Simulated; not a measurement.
All numbers below come from DFT PBE, scalar-relativistic, plane waves, PAW. Settings: cutoff 420 eV, Γ-centred meshes spaced at most about 0.3 Å⁻¹ (2π included), Gaussian smearing. No spin polarisation.

All energies are static (0 K, no zero-point motion).

Two forms of Zn3CdS4 were relaxed alike.

A.

```
Zn Cd S
1.0
     5.56319    0.00000    0.00000
     0.00000    5.56319    0.00000
     0.00000    0.00000    5.56319
Zn Cd S
3 1 4
Direct
  0.00000 0.50000 0.50000
  0.50000 0.00000 0.50000
  0.50000 0.50000 0.00000
  0.00000 0.00000 0.00000
  0.26211 0.26211 0.26211
  0.73789 0.73789 0.26211
  0.26211 0.73789 0.73789
  0.73789 0.26211 0.73789
```

B.

```
Zn Cd S
1.0
     3.91729    0.00000    0.00000
     0.00000    3.91729    0.00000
     0.00000    0.00000   11.21634
Zn Cd S
3 1 4
Direct
  0.50000 0.50000 0.73776
  0.00000 0.00000 0.50000
  0.50000 0.50000 0.26224
  0.00000 0.00000 0.00000
  0.50000 0.00000 0.85586
  0.00000 0.50000 0.61883
  0.00000 0.50000 0.14414
  0.50000 0.00000 0.38117
```

Question: Which form is favoured at zero pressure, and by what margin per atom?

Answer: B is lower, by 3 meV/atom. A has Zn and Cd ordered on zinc blende sites, space group P-43m (No. 215), 21.5 Å³/atom and a gap of 1.68 eV on its mesh; B has Zn and Cd ordered on zinc blende sites, space group P-4m2 (No. 115), 21.5 Å³/atom and a gap of 1.63 eV. In A, Zn is surrounded by 4 S at 2.37 Å; Cd is surrounded by 4 S at 2.53 Å; S has 3 Zn at 2.37 Å and 1 Cd at 2.53 Å. In B, around Zn on a site of symmetry 2mm lie 4 S at 2.36–2.37 Å; around Cd lie 4 S at 2.54 Å; S on its first site has 2 Zn at 2.36 Å and 2 Cd at 2.54 Å; 2 more sites not described. Origin: A, reached from a Materials Project cell, among other starts; B, invented. Checks on B: phonons real on a 2×2×1 q mesh, imaginary between its points (to 16i cm⁻¹, which can come from the interpolation).

Kohn–Sham gaps at this level usually fall short of measured ones. Cells relaxed within their symmetry can be saddle points.
